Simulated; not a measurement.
Level of theory: DFT PBE, scalar-relativistic, plane waves, PAW. Settings: cutoff 420 eV, Γ-centred meshes spaced at most about 0.3 Å⁻¹, and about 0.25 Å⁻¹ or finer for metals (2π included), Gaussian smearing. Collinear spin in cells that started with moments and kept them past the coarse steps, no spin elsewhere.

Temperature and zero-point effects are left out.

Compare these two cells of RuF5, each relaxed at this level.

1. (site moments Ru 1.6; F 0.3 (×2), 0.7, 0.2 (×2) μB)

```xyz
6
Lattice="4.2532 0.0000 0.0000 0.0000 4.2532 0.0000 0.0000 0.0000 6.7837" Properties=species:S:1:pos:R:3 pbc="T T T"
Ru    2.1266    2.1266    3.3919
F     0.0000    2.1266    3.3919
F     2.1266    0.0000    3.3919
F     0.0000    0.0000    3.3919
F     2.1266    2.1266    1.5560
F     2.1266    2.1266    5.2278
```

2. (site moments Ru 3.8; F 0.3, -0.4 (×4) μB)

```xyz
6
Lattice="0.0000 3.1474 3.1474 3.1474 0.0000 3.1474 3.1474 3.1474 0.0000" Properties=species:S:1:pos:R:3 pbc="T T T"
Ru    0.0000    0.0000    0.0000
F     4.7211    4.7211    4.7211
F     3.9383    2.3565    3.9383
F     3.9383    3.9383    2.3565
F     2.3565    2.3565    2.3565
F     2.3565    3.9383    3.9383
```

Question: Which form is favoured at zero pressure, and by what margin per atom?

Answer: Cell 1 is lower, by 1.01 eV/atom. Cell 1 has space group P4/mmm (No. 123), 20.5 Å³/atom and no gap on its mesh; cell 2 has space group F-43m (No. 216), 10.4 Å³/atom and no gap. Counting F atoms around Ru (those within 1.25 times the shortest such distance or 1.15 times the sum of covalent radii, 1.27 where that leaves under three; a plus sign parts nearer from farther groups; the shortest distance is added where it exceeds 1.18 times the sum of covalent radii), cell 1 has Ru 2+4 and cell 2 has Ru 16 from 2.6 Å. In cell 1, Ru has 2 F at 1.84 Å and 4 F at 2.13 Å; F on a site of symmetry mmm has 2 F at 2.13 Å and 2 Ru at 2.13 Å; F on a site of symmetry 4/mmm is surrounded by 4 F at 2.13 Å (long against covalent radii, as for large ions); 1 more site not described. In cell 2, Ru has 16 F at 2.61–2.73 Å; around F on a site of symmetry -43m lie 12 F at 2.61 Å and 4 Ru at 2.73 Å; F on a site of symmetry 3m has 6 F at 2.21–2.24 Å, 3 Ru at 2.61 Å and 3 F at 2.61 Å. Both come from invented guesses. A third cell relaxed alike, in P6/mmm, lies 33 meV/atom below the lower of the two. The part of the Crystallography Open Database at hand lists RuF5 in space group No. 14, which no cell shown has.

Weakly bound directions are ill-defined at this level, which has no dispersion term (P4/mmm), and this can change margins and order among such cells. Another magnetic order may lie lower. Cells relaxed within their symmetry can be saddle points.

Time and hardware: 3 of the runs behind this (PBE cell relaxation; inputs of 6 atoms) took 93 s to 13 min of wall time each, on one thread of Arm Neoverse V1. Launch command: `dft run input.yaml --threads 1 --pin off --max-ram 2560MiB --backend cpu --events-out ev --progress --plain --runs-dir out`. The hosts were shared, and the program was a development build.
